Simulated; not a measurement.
All numbers below come from DFT PBE, scalar-relativistic, plane waves, PAW. Cutoff 420 eV, Γ-centred meshes of about 0.25 Å⁻¹ or finer for metals and 0.3 Å⁻¹ for insulators (2π included), Gaussian smearing. No spin polarisation.

Relaxed forms of BaHgI4:

Cell 1.

```
CELL_PARAMETERS angstrom
4.29894 -4.55768 0.00000
4.29894 4.55768 0.00000
-1.30959 0.00000 8.02600
ATOMIC_POSITIONS crystal
Ba 0.50000 0.50000 0.50000
Hg 0.00000 0.00000 0.50000
I 0.97487 0.39865 0.72819
I 0.60135 0.02513 0.27181
I 0.02513 0.60135 0.27181
I 0.39865 0.97487 0.72819
```

Cell 2.

```
CELL_PARAMETERS angstrom
5.37687 0.00000 0.00000
0.00000 5.37687 0.00000
0.00000 0.00000 10.23231
ATOMIC_POSITIONS crystal
Ba 0.00000 0.00000 0.43068
Hg 0.00000 0.00000 0.03491
I 0.00000 0.50000 0.17189
I 0.50000 0.00000 0.17189
I 0.00000 0.00000 0.76872
I 0.50000 0.50000 0.50560
```

Cell 3.

```
CELL_PARAMETERS angstrom
5.04839 0.00000 0.00000
-1.09215 7.52433 0.00000
-1.82161 -0.30897 8.76035
ATOMIC_POSITIONS crystal
Ba 0.52508 0.03342 0.50894
Hg 0.95293 0.94966 0.05811
I 0.12270 0.29613 0.62660
I 0.59194 0.75621 0.83123
I 0.39852 0.20590 0.13441
I 0.90882 0.75868 0.34073
```

Cell 4.

```
CELL_PARAMETERS angstrom
7.78678 0.00000 0.00000
0.00000 4.72442 0.00000
-0.12672 0.00000 8.27970
ATOMIC_POSITIONS crystal
Ba 0.00000 0.50000 0.50000
Hg 0.00000 0.00000 0.00000
I 0.23891 0.00000 0.30110
I 0.77707 0.50000 0.13489
I 0.22293 0.50000 0.86511
I 0.76109 0.00000 0.69890
```

Their energies and Kohn–Sham gaps, in order of energy:

```tsv
row	ΔE (meV/atom)	gap on mesh (eV)
a	0	2.10
b	49	1.29
c	119	0.97
d	171	none
```

Question: Which row belongs to which cell?

Answer: Row a is cell 3, row b is cell 4, row c is cell 1, row d is cell 2. Counting I atoms around Ba and Hg (those within 1.25 times the shortest such distance or 1.15 times the sum of covalent radii; a plus sign parts nearer from farther groups): cell 1 (C2/m, 52.4 Å³/atom) has Ba 4+4, Hg 4; cell 2 (P4mm, 49.3 Å³/atom) has Ba 1+8, Hg 1+4; cell 3 (P1, 55.5 Å³/atom) has Ba 6, Hg 3; cell 4 (P2/m, 50.8 Å³/atom) has Ba 6, Hg 6.

Gaps are read on each cell's k mesh and can be smaller between its points; Kohn–Sham gaps at this level usually fall short of measured ones, and a small gap can close altogether. Weakly bound directions are ill-defined at this level, which has no dispersion term (C2/m, P1, P2/m), and this can change margins and order among such cells. These runs have no spin–orbit coupling, which can matter for Hg and I. With atoms moved at random, cell 4 (by 49 meV/atom) fell into a lower structure. Cell 1, cell 2 and cell 3 had no clear such test and can be saddle points.

Wall times, where recorded: PBE cell relaxation (4 runs, 6 atoms), 3.8 to 7.4 min each on 1 to 4 threads; PBE phonon run, 19 min on 3 threads. They ran on Arm Neoverse V1. Launch command of the longest: `dft run input.yaml --threads 3 --pin off --max-ram 7680MiB --backend cpu --events-out ev --progress --plain --runs-dir out`. Each time covers all that its run computed. The hosts were shared, and the program was a development build.
